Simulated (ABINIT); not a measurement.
A run of ABINIT 10.8.3 (patched build) is set up as follows.

File run.abi:

```
# Pseudopotentials
pp_dirpath "./"
pseudos "Al.GGA_PBE-JTH.xml, P.GGA_PBE-JTH.xml"

# Structure
acell 5.8942636526 5.8942636526 5.8942636526
rprim
     1.0000000000     0.0000000000     0.0000000000
     0.0000000000     1.0000000000     0.0000000000
     0.0000000000     0.0000000000     1.0000000000
ntypat 2
znucl 13 15
natom 2
typat 1 2
xcart
     0.0000000000     0.0000000000     0.0000000000
     2.9471318263     2.9471318263     2.9471318263

# Plane-wave basis
ecut 544.227725 eV
pawecutdg 40.0
pawxcdev 0

# k points
kptopt 1
ngkpt 9 9 9
nshiftk 1
shiftk 0.0 0.0 0.0

# Exchange and correlation
ixc 11

# Bands and occupations
nband 8
occopt 3
tsmear 0.05 eV

# SCF cycle
nstep 100
tolvrs 1.0e-9

# Output
iomode 3
prtwf 0
prtden 0
prteig 0
prtebands 0
```

Potentials or basis: JTH PAW PBE v2.0.

The run is started by

```sh
$ abinit run.abi > log 2>&1
```

Predict the pressure.

0.1 GPa.

What does it give for the band gap on the k mesh?

None (metal or under the smearing width).

Time and hardware: the PBE single point behind this (2 atoms in its input) took 5 s of wall time on one thread of Arm Neoverse V2. The host was shared with other jobs, which can slow a run.
